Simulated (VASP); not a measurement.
Crystal: TiTe.

```
Ti Te
1.0
     0.00000    3.31060    3.31060
     3.31060    0.00000    3.31060
     3.31060    3.31060    0.00000
Ti Te
1 1
Direct
  0.00000 0.00000 0.00000
  0.25000 0.25000 0.25000
```

The cell comes from a database or a generator and needn't be the stable form of this composition.

```yaml
Program: VASP 6.6.1
Task: single point
Functional: PBE
Potentials_or_basis: VASP PAW PBE potentials, release 64 (Ti_sv, Te)
Cutoff: 520 eV
k_mesh: 7 × 7 × 7
Occupations: fermi-dirac, width 0.05 eV
Spin: no spin polarisation
```

On this cell: pressure -6.2 GPa; largest force zero by symmetry; band gap on the k mesh none (metal or under the smearing width).

The same run follows on a disturbed copy (atoms moved at random, drawn with an rms of 0.05 Å):

```
Ti Te
1.0
     0.00000    3.31060    3.31060
     3.31060    0.00000    3.31060
     3.31060    3.31060    0.00000
Ti Te
1 1
Cartesian
  0.0035 0.0118 0.0065
  1.6795 1.6814 1.6092
```

Q: What changes?

A: The energy (extrapolated to zero smearing) moves by +3.2 meV/atom; pressure -6.2 GPa; largest force 0.224 eV/Å; band gap on the k mesh none (metal or under the smearing width).

Forces on the atoms (eV/Å):
```
Ti   0.085  0.066 -0.197
Te  -0.085 -0.066  0.197
```

Stress tensor (GPa, compression positive):
```
-6.16  0.55 -0.18
 0.55 -6.16 -0.23
-0.18 -0.23 -6.19
```

Of two timed runs behind this (PBE single point; inputs of 2 atoms), the shorter took 42 s of wall time and the longer 3 min, on one MPI rank of Intel Xeon Platinum 8259CL (Skylake/Cascade Lake). Launch command: `mpirun -np 1 vasp_std > vasp.out`. The hosts were shared with other jobs, which can slow a run.
